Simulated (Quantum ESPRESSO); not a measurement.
**Mg2Al3: single point with PBE**

Mg2Al3:

```
Mg Al
1.0
     3.75365    0.00000    0.00000
    -1.87682    3.25075    0.00000
     0.00000    0.00000    5.99762
Mg Al
2 3
Direct
  0.66667 0.33333 0.75093
  0.33333 0.66667 0.24907
  0.66667 0.33333 0.35326
  0.33333 0.66667 0.64674
  0.00000 0.00000 0.00000
```

The cell was built by a generator and needn't be a form met in nature.

- Program: Quantum ESPRESSO 7.5
- Task: single point
- Functional: PBE
- Potentials or basis: SSSP 1.3 efficiency PBE
- Cutoff: 748 eV
- Density cutoff: 5987 eV
- k mesh: 8 × 8 × 5
- Occupations: fermi-dirac, width 0.05 eV
- Spin: no spin polarisation

```json
{"Pressure": "48.4 GPa", "Largest force": "3.602 eV/Å", "Band gap on the k mesh": "none (metal or under the smearing width)"}
```

Forces in eV/Å, atoms in the order of the input:
```
Mg   0.000  0.000  3.602
Mg   0.000  0.000 -3.602
Al   0.000  0.000  0.615
Al   0.000  0.000 -0.615
Al   0.000  0.000  0.000
```

Stress tensor (GPa, compression positive):
```
57.48  0.00  0.00
 0.00 57.48  0.00
 0.00  0.00 30.20
```

Levels at points of the mesh, in eV from the Fermi level:
| k point | band 4 | band 5 | band 6 | band 7 | band 8 | band 9 |
| --- | --- | --- | --- | --- | --- | --- |
| (0.00, 0.00, 0.00) | 1.15 | 1.15 | 1.91 | 1.91 | 3.93 | 4.21 |
| (0.00, -0.50, 0.00) | -3.21 | -3.13 | -3.05 | -1.27 | 1.01 | 2.25 |

Wall time 37 s on 1 thread of AMD EPYC 7R13 Processor (Zen 3) (shared host), peak memory 0.33 GiB.

Caveat: the pressure on the cell as given is tens of GPa; forces of over 1 eV/Å show positions far from the minimum, so gaps and moduli don't describe the material at rest.
